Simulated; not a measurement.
Input of a run:

The input input.yaml:

```yaml
crystal:
  lattice:
    - [0.0, 2.84863476, 2.7346893696]
    - [2.84863476, 0.0, 2.7346893696]
    - [2.84863476, 2.84863476, 0.0]
  atoms:
    - { symbol: Al, position: [0.5, 0.5, 0.5] }
    - { symbol: Cl, position: [0.0, 0.0, 0.0] }
hamiltonian:
  xc: pbe
  pseudopotentials: { kind: paw }
kpoints:
  mp_grid: { grid: [8, 8, 8] }
scf:
  occupations: { method: fermi_dirac, width: 0.05 }
output:
  forces: true
  stress: true
  eigenvalues: true
relax:
  f_tol: 0.01
  max_steps: 40
```

Potentials or basis: built-in PAW.

Command:

```console
$ dft run input.yaml --threads 2 --pin off --max-ram 5632MiB --backend cpu --events-out ev --progress --plain --runs-dir out
```

Estimate the band gap on the k mesh.

0.68 eV, indirect (least direct gap 0.82 eV).

Stress tensor (GPa, compression positive):
```
6.48 0.00 0.00
0.00 6.48 0.00
0.00 0.00 9.70
```

Caveat: the relaxation stopped at its first step, so nothing moved; the thresholds are loose for stress. A k mesh can miss the band edges.

Time and hardware: the PBE relaxation behind this (2 atoms in its input) took 1.6 s on 2 threads of Arm Neoverse N1, with a peak memory of 0.3 GiB. The host was shared, so the time is rough. The program was a development build.
